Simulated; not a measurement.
## A decomposition energy, worked out: ZnCd3Se3S

Computed with DFT PBE, scalar-relativistic, plane waves, PAW. All cells share a 420 eV cutoff and Γ-centred k meshes spaced about 0.3 Å⁻¹ or finer (0.25 for metals, 2π included). No spin polarisation.

The zero of energy is the elements' standard structures at the same level; no fitted shifts are applied.

Temperature and zero-point effects are left out. The reference forms of S and Se are held partly by dispersion forces, which this level lacks.

A trial structure of ZnCd3Se3S (reached from: a cell proposed by chemical analogy; relaxed: space group R3m (No. 160), a = 8.511 Å, c = 10.376 Å) has a formation energy of -0.651 eV/atom. At its composition the lowest mixture among the elements and 20 reference phases computed alike (others may be missing) consists of these:

```
       phase             source  ΔE_f (eV/atom)
CdSe (F-43m)  Materials Project          -0.633
 ZnS (F-43m)                COD          -0.822
```

**Question.** Write the balanced decomposition and find its energy per atom, per formula unit and per mole of formula units.

**Answer.** Balancing Zn, Cd, Se and S gives ZnCd3Se3S → 3 CdSe + ZnS. The left side holds 8 atoms, and the products take 6/8 (CdSe) and 2/8 (ZnS) of them. The mixture therefore lies at 6/8 × (-0.633) + 2/8 × (-0.822) = -0.680 eV/atom. The reaction energy is -0.680 − (-0.651) = -0.029 eV/atom. Times 8 atoms that is -0.232 eV per ZnCd3Se3S, and times 96.485 it is -22 kJ per mole of ZnCd3Se3S. Decomposition is downhill, so the trial structure is unstable against this mixture. A margin this small is within the errors of the functional.
